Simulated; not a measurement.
Input file:

```yaml
crystal:
  lattice:
    - [4.3867147133, 0.0, 0.0]
    - [-2.1933573566, 3.7990063809, 0.0]
    - [0.0, 0.0, 7.1663005935]
  atoms:
    - { symbol: "Y", position: [0.0, 0.0, 0.0] }
    - { symbol: Sb, position: [0.3333333333, 0.6666666667, 0.25] }
    - { symbol: "Y", position: [0.0, 0.0, 0.5] }
    - { symbol: Sb, position: [0.6666666667, 0.3333333333, 0.75] }
basis:
  ecutwfc: 420
kpoints:
  mp_grid: { grid: [12, 12, 6] }
hamiltonian:
  xc: pbe
scf:
  occupations: { method: gaussian, width: 0.1 }
output:
  forces: true
  stress: true
  eigenvalues: true
  populations: true
relax:
  adjacent_minimum: "off"
  f_tol: 0.01
  max_steps: 45
  cell: { stress_tol: 0.05 }
```

Command:
```bash
dft run input.yaml --threads 1 --pin off --max-ram 2560MiB --backend cpu --events-out ev --progress --plain --runs-dir out
```

Level of theory: DFT PBE, scalar-relativistic, plane waves, PAW.

Part of what the program printed, abridged (iterations and final results):

```
SCF iter   1: F=—  HF=-20670.685021 eV  |F-HF|=—  |Δ(HF+E_count)|=         —  Δρ=1.13e-3  dr2=1.38e-3  ethr=1.77e-3  ⟨swp⟩=6.1  Hψ=10464  notcnv=0
SCF iter   2: F=—  HF=-20670.686184 eV  |F-HF|=—  |Δ(HF+E_count)|=   1.16e-3  Δρ=7.08e-4  dr2=5.70e-4  ethr=2.65e-6  ⟨swp⟩=2.7  Hψ=5257  notcnv=0
SCF iter   3: F=—  HF=-20670.686486 eV  |F-HF|=—  |Δ(HF+E_count)|=   3.01e-4  Δρ=1.73e-4  dr2=4.74e-5  ethr=1.10e-6  ⟨swp⟩=2.0  Hψ=2966  notcnv=0
SCF iter   4: F=—  HF=-20670.686479 eV  |F-HF|=—  |Δ(HF+E_count)|=   6.41e-6  Δρ=5.34e-5  dr2=4.46e-6  ethr=9.12e-8  ⟨swp⟩=2.6  Hψ=4234  notcnv=0
SCF iter   5: F=—  HF=-20670.686480 eV  |F-HF|=—  |Δ(HF+E_count)|=   6.21e-7  Δρ=1.53e-5  dr2=3.54e-7  ethr=8.59e-9  ⟨swp⟩=2.0  Hψ=2939  notcnv=0
SCF iter   6: F=-20670.686480 eV  HF=-20670.686480 eV  |F-HF|=6.69e-10  |Δ(HF+E_count)|=   2.07e-7  Δρ=2.83e-6  dr2=1.42e-8  ethr=1.92e-10  ⟨swp⟩=9.0  Hψ=9873  notcnv=0
SCF 1 converged in 6 iterations: F = -20670.686480 eV  dr2 = 1.42e-8
relax step   1: F+E_penalty+E_count = -20670.68648025 eV  Δ(F+E_penalty+E_count) = +0.000e0 eV  max|allowed force component| = 4.510e-17 eV/Å  Δτ_max = 0.0000 Å  P = +2.340 GPa  Ω = 119.428 Å³  (6 SCF iters, dr2 threshold 1.00e-7 eV, accepted)
Crystal: 4 atoms, lattice volume = 125.261 Å³
Basis set: ecut = 420 eV, 2491 PW (Γ), exchange–correlation on 60×60×96 points (8 copies of the dense FFT grid, shifted against one another)
Initial density: handed on by an earlier stage of this run
Initial wavefunctions: those handed on with the density
SCF iter   1: F=—  HF=-20670.764240 eV  |F-HF|=—  |Δ(HF+E_count)|=         —  Δρ=3.01e-3  dr2=2.50e-2  ethr=4.58e-5  ⟨swp⟩=1.6  Hψ=14807  notcnv=0
SCF iter   2: F=—  HF=-20670.759678 eV  |F-HF|=—  |Δ(HF+E_count)|=   4.56e-3  Δρ=1.73e-3  dr2=7.87e-3  ethr=4.58e-5  ⟨swp⟩=2.0  Hψ=2652  notcnv=0
SCF iter   3: F=—  HF=-20670.757949 eV  |F-HF|=—  |Δ(HF+E_count)|=   1.73e-3  Δρ=3.66e-4  dr2=3.09e-4  ethr=1.51e-5  ⟨swp⟩=2.0  Hψ=2980  notcnv=0
SCF iter   4: F=—  HF=-20670.758036 eV  |F-HF|=—  |Δ(HF+E_count)|=   8.75e-5  Δρ=1.55e-4  dr2=6.94e-5  ethr=5.95e-7  ⟨swp⟩=2.2  Hψ=3384  notcnv=0
SCF iter   5: F=—  HF=-20670.758042 eV  |F-HF|=—  |Δ(HF+E_count)|=   5.74e-6  Δρ=4.54e-5  dr2=4.78e-6  ethr=1.34e-7  ⟨swp⟩=2.3  Hψ=3312  notcnv=0
SCF iter   6: F=-20670.758044 eV  HF=-20670.758044 eV  |F-HF|=1.73e-7  |Δ(HF+E_count)|=   2.10e-6  Δρ=1.18e-5  dr2=2.25e-7  ethr=7.69e-10  ⟨swp⟩=4.5  Hψ=10948  notcnv=0
the search or the solves at the SCF's close seem to have found levels that the self-consistency loop had missed (the run counts 2). By its estimate they hold under 1e-12 electrons; where the run keeps them, the occupations were computed again with them
SCF 2 converged in 6 iterations: F = -20670.758044 eV  dr2 = 2.25e-7
relax step   2: F+E_penalty+E_count = -20670.75804438 eV  Δ(F+E_penalty+E_count) = -7.156e-2 eV  max|allowed force component| = 5.320e-17 eV/Å  Δτ_max = 0.0000 Å  P = -0.980 GPa  Ω = 125.261 Å³  energy of the carried Pulay correction = -6.147e-4 eV  (6 SCF iters, dr2 threshold 4.00e-7 eV, accepted)
Crystal: 4 atoms, lattice volume = 123.130 Å³
Basis set: ecut = 420 eV, 2431 PW (Γ), exchange–correlation on 60×60×96 points (8 copies of the dense FFT grid, shifted against one another)
SCF iter   1: F=—  HF=-20670.765477 eV  |F-HF|=—  |Δ(HF+E_count)|=         —  Δρ=7.69e-4  dr2=1.98e-3  ethr=3.52e-6  ⟨swp⟩=1.7  Hψ=13833  notcnv=0
SCF iter   2: F=—  HF=-20670.765063 eV  |F-HF|=—  |Δ(HF+E_count)|=   4.14e-4  Δρ=4.24e-4  dr2=5.71e-4  ethr=3.52e-6  ⟨swp⟩=2.0  Hψ=2727  notcnv=0
SCF iter   3: F=—  HF=-20670.764917 eV  |F-HF|=—  |Δ(HF+E_count)|=   1.46e-4  Δρ=1.08e-4  dr2=2.71e-5  ethr=1.10e-6  ⟨swp⟩=2.0  Hψ=2964  notcnv=0
SCF iter   4: F=—  HF=-20670.764981 eV  |F-HF|=—  |Δ(HF+E_count)|=   6.39e-5  Δρ=4.76e-5  dr2=6.25e-6  ethr=5.21e-8  ⟨swp⟩=2.7  Hψ=3912  notcnv=0
SCF iter   5: F=-20670.764982 eV  HF=-20670.764981 eV  |F-HF|=1.09e-7  |Δ(HF+E_count)|=   1.97e-7  Δρ=1.04e-5  dr2=2.28e-7  ethr=7.69e-10  ⟨swp⟩=5.1  Hψ=11457  notcnv=0
SCF 3 converged in 5 iterations: F = -20670.764982 eV  dr2 = 2.28e-7
relax step   3: F+E_penalty+E_count = -20670.76498152 eV  Δ(F+E_penalty+E_count) = -6.937e-3 eV  max|allowed force component| = 3.123e-17 eV/Å  Δτ_max = 0.0000 Å  P = -0.026 GPa  Ω = 123.130 Å³  energy of the carried Pulay correction = -3.917e-4 eV  (5 SCF iters, dr2 threshold 4.00e-7 eV, accepted)
Crystal: 4 atoms, lattice volume = 123.090 Å³
SCF iter   1: F=—  HF=-20670.764943 eV  |F-HF|=—  |Δ(HF+E_count)|=         —  Δρ=4.14e-5  dr2=3.20e-6  ethr=6.62e-9  ⟨swp⟩=3.0  Hψ=13256  notcnv=0
SCF iter   2: F=—  HF=-20670.765006 eV  |F-HF|=—  |Δ(HF+E_count)|=   6.24e-5  Δρ=2.50e-5  dr2=1.16e-6  ethr=6.15e-9  ⟨swp⟩=1.5  Hψ=2476  notcnv=0
SCF iter   3: F=—  HF=-20670.765006 eV  |F-HF|=—  |Δ(HF+E_count)|=   3.88e-8  Δρ=6.38e-6  dr2=9.67e-8  ethr=2.24e-9  ⟨swp⟩=2.0  Hψ=2886  notcnv=0
SCF iter   4: F=—  HF=-20670.765006 eV  |F-HF|=—  |Δ(HF+E_count)|=   1.68e-8  Δρ=2.65e-6  dr2=1.78e-8  ethr=1.86e-10  ⟨swp⟩=3.0  Hψ=4189  notcnv=0
SCF iter   5: F=-20670.765006 eV  HF=-20670.765006 eV  |F-HF|=1.09e-11  |Δ(HF+E_count)|=   3.23e-9  Δρ=7.25e-7  dr2=1.02e-9  ethr=2.56e-11  ⟨swp⟩=4.2  Hψ=7366  notcnv=0
SCF 4 converged in 5 iterations: F = -20670.765006 eV  dr2 = 1.02e-9
relax step   4: F+E_penalty+E_count = -20670.76500563 eV  Δ(F+E_penalty+E_count) = -2.411e-5 eV  max|allowed force component| = 1.735e-17 eV/Å  Δτ_max = 0.0000 Å  P = +0.000 GPa  Ω = 123.090 Å³  energy of the carried Pulay correction = -3.876e-4 eV  (5 SCF iters, dr2 threshold 1.33e-8 eV, accepted)
Basis set: ecut = 420 eV, 2431 PW (Γ), exchange–correlation on 60×60×108 points (8 copies of the dense FFT grid, shifted against one another)
Initial wavefunctions: pseudopotential atomic-orbital guess (no wavefunctions were taken with the density)
SCF iter   1: F=—  HF=-20670.765338 eV  |F-HF|=—  |Δ(HF+E_count)|=         —  Δρ=2.96e-5  dr2=8.89e-8  ethr=2.61e-7  ⟨swp⟩=3.6  Hψ=16222  notcnv=0
SCF iter   2: F=—  HF=-20670.765336 eV  |F-HF|=—  |Δ(HF+E_count)|=   1.92e-6  Δρ=1.54e-5  dr2=2.36e-8  ethr=1.71e-10  ⟨swp⟩=3.0  Hψ=4731  notcnv=0
SCF iter   3: F=—  HF=-20670.765337 eV  |F-HF|=—  |Δ(HF+E_count)|=   6.43e-7  Δρ=8.46e-7  dr2=2.14e-10  ethr=4.53e-11  ⟨swp⟩=2.2  Hψ=3972  notcnv=0
SCF iter   4: F=-20670.765337 eV  HF=-20670.765337 eV  |F-HF|=2.18e-11  |Δ(HF+E_count)|=   1.06e-9  Δρ=1.86e-7  dr2=3.15e-11  ethr=1.00e-12  ⟨swp⟩=6.8  Hψ=9750  notcnv=0
SCF 5 converged in 4 iterations: F = -20670.765337 eV  dr2 = 3.15e-11
SCF converged after 4 iterations
Free energy (F): -20670.765337 eV
Harris-Foulkes:  -20670.765337 eV  (|F-HF|=2.18e-11)
Internal energy: -20670.762480 eV  (E = F + TS)
E sigma→0 (E₀):  -20670.763908 eV
Entropy (-TS):   -0.002857 eV (-0.714 meV/atom)
Fermi energy:    9.556035 eV
--- Per-component energies (eV) ---
  E_band       = -567.505737
  E_kinetic    = 1025.273396
  E_local      = -4541.572716  (includes V_loc(G=0)·N_el)
  E_nonlocal   = 825.859378
  E_hartree    = 1908.580707
  E_xc         = -624.790839
  E_vxc        = -592.502975  (∫ρ·V_xc dr)
  E_paw        = -14804.806604  (= ΣΔE_a)
  E_vpaw       = -1101.724156  (= ΣTr[D̂ρ^β])
  E_aug_tail   = 0.000003  (compensation charges beyond the density's cutoff)
  E_ewald      = -4459.305804
  E_smearing   = -0.002857  (= −TS)
--- Forces (eV/Å), atoms counted from 1 ---
  atom   1  Y      0.00000000     0.00000000     0.00000000
  atom   2  Sb     0.00000000     0.00000000     0.00000000
  atom   3  Y      0.00000000     0.00000000     0.00000000
  atom   4  Sb     0.00000000     0.00000000     0.00000000
--- Stress (GPa, compression-positive) ---
        0.000102       0.000000       0.000000
        0.000000       0.000102       0.000000
        0.000000       0.000000      -0.004897
  P = ⅓ Tr σ = -0.0016 GPa (-0.016 kbar)
--- Band table (eV; the first three rows and the last of 76) ---
  k-point 0: bands = ["-33.3972", "-33.3842", "-18.4084", "-18.4084", "-18.4077", "-18.4077", "-18.3910", "-18.3910", "-18.3886", "-18.3882", "-18.3882", "-18.3876", "-13.4711", "-13.3779", "-13.3779", "-13.3546", "-13.3546", "-13.2495", "-0.1492", "1.1046", "5.4199", "8.0166", "8.0166", "9.4428", "9.9307", "10.3554", "10.3554", "10.8512", "10.8512", "10.9513", "10.9513", "12.7239"]
  k-point 1: bands = ["-33.3963", "-33.3851", "-18.4084", "-18.4084", "-18.4078", "-18.4078", "-18.3907", "-18.3907", "-18.3885", "-18.3884", "-18.3884", "-18.3877", "-13.4566", "-13.3763", "-13.3763", "-13.3561", "-13.3561", "-13.2648", "-0.0846", "0.9879", "5.6428", "8.0951", "8.0951", "8.9352", "9.8523", "9.8523", "10.1791", "10.9192", "10.9192", "11.4417", "11.4417", "12.6650"]
  k-point 2: bands = ["-33.3940", "-33.3875", "-18.4084", "-18.4084", "-18.4081", "-18.4081", "-18.3901", "-18.3901", "-18.3888", "-18.3888", "-18.3884", "-18.3879", "-13.4168", "-13.3721", "-13.3721", "-13.3604", "-13.3604", "-13.3061", "0.1010", "0.7063", "6.2395", "8.0255", "8.3285", "8.3285", "9.2278", "9.2278", "10.6328", "11.1152", "11.1152", "11.6693", "11.6693", "12.0614"]
  k-point 75: bands = ["-33.3872", "-33.3872", "-18.4109", "-18.4109", "-18.4085", "-18.4085", "-18.3867", "-18.3867", "-18.3855", "-18.3855", "-18.3853", "-18.3853", "-13.4202", "-13.4202", "-13.4175", "-13.4175", "-13.3364", "-13.3364", "1.1761", "1.1761", "6.7166", "6.7166", "7.0337", "7.0337", "7.8268", "7.8268", "10.9816", "10.9816", "11.9098", "11.9098", "13.0234", "13.0234"]
--- Relaxed structure (4 steps of the walk, 4 accepted, 1 SCFs on fresh bases) ---
  F+E_penalty+E_count = -20670.76533670 eV   max|allowed force component| = 1.619e-17 eV/Å   (the final SCF, on the basis selected at the relaxed cell)
  cell:  # Å, volume = 123.0905 Å³
    - [4.35666584, 0.0, 0.0]
    - [-2.17833292, 3.77298329, 0.0]
    - [0.0, 0.0, 7.48833471]
  atoms:
    - { symbol: Y, position: [0.0, 0.0, 0.0] }
    - { symbol: Sb, position: [0.33333333, 0.66666666, 0.25] }
    - { symbol: Y, position: [0.0, 0.0, 0.5] }
    - { symbol: Sb, position: [0.66666666, 0.33333333, 0.75] }
--- Löwdin populations: 4 sites ---
  site symbol q [e]
     0      Y     10.5123
     1     Sb     15.4300
     2      Y     10.5123
     3     Sb     15.4300
  spilling = 0.002222 (of n_electrons = 52.000000)
```

The relaxation met its thresholds.

The run took 83 s on 1 thread of Arm Neoverse V1, with other jobs on the host, peak memory 0.54 GiB.